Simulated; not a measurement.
**TiAs2 (CdI2 type): a single-point run**

Aim: a sound single-point run of TiAs2 (CdI2 type). The structure is shown as the input types it.

Computed with an electronic-structure code (DFT PBE, scalar-relativistic, plane waves, PAW, unless a step's input says otherwise).

3 further runs of the same task are left out: 2 that didn't finish, 1 set aside as unsound or not needed. Runs told in other sessions of the task aren't counted.

## Step 1: Starting point

The structure is trigonal, space group P-3m1 (No. 164). The conventional cell has a = 3.200 Å, b = 3.200 Å, c = 6.107 Å, α = 90.00°, β = 90.00°, γ = 120.00°. Around Ti (site symmetry -3m) lie 6 As at 2.62 Å. As (site symmetry 3m) is surrounded by 3 Ti at 2.62 Å.

Coordinates:

```
CELL_PARAMETERS angstrom
3.19978 0.00000 0.00000
-1.59989 2.77109 0.00000
0.00000 0.00000 6.10747
ATOMIC_POSITIONS crystal
Ti 0.00000 0.00000 0.00000
As 0.33333 0.66667 0.30411
As 0.66667 0.33333 0.69589
```

## Step 2: Running it

Input file input.yaml:

```yaml
crystal:
  lattice:
    - [3.199775020257, -2.886762245688e-11, 0.0]
    - [-1.599887510103, 2.771086453952, 0.0]
    - [0.0, 0.0, 6.107474573]
  atoms:
    - { symbol: Ti, position: [0.0, 0.0, 0.0] }
    - { symbol: As, position: [0.3333333333333, 0.6666666666667, 0.3041090779] }
    - { symbol: As, position: [0.6666666666667, 0.3333333333333, 0.6958909221] }
basis:
  ecutwfc: 420
  ecutrho_ratio: 4
kpoints:
  mp_grid: { grid: [12, 12, 6] }
hamiltonian:
  xc: pbe
scf:
  occupations: { method: fixed }
  max_iter: 60
output:
  forces: true
  stress: true
```

Command:

```console
$ dft run input.yaml --threads 2 --pin off --max-ram 2662MiB --backend cpu --events-out ev --progress --plain --runs-dir out
```

Q: Will this input give a usable result? If not, why, and what should change?

The run converged and reported no error, with warnings (band overlap at count, metallic iterate, unresolved pair at count). Its log warns: «a fill by count may have filled part of one level: at k-index 97 the highest filled band, 11.228868 eV, and the lowest empty band, 11.228868 eV ...»

In the input, scf.occupations.method is fixed; scf.occupations.width is missing. What could go wrong: fixed occupations where they can't hold. The run converged, but that does not make its result sound.

Run again and compare: set scf.occupations.method to gaussian and scf.occupations.width to 0.05.

Of two timed runs behind this (inputs of 3 atoms), the shorter took 4.8 s of wall time and the longer 25 s, on 2 threads of Arm Neoverse V1. Among them: PBE single point, 25 s. The hosts were shared with other jobs. The program was a development build.
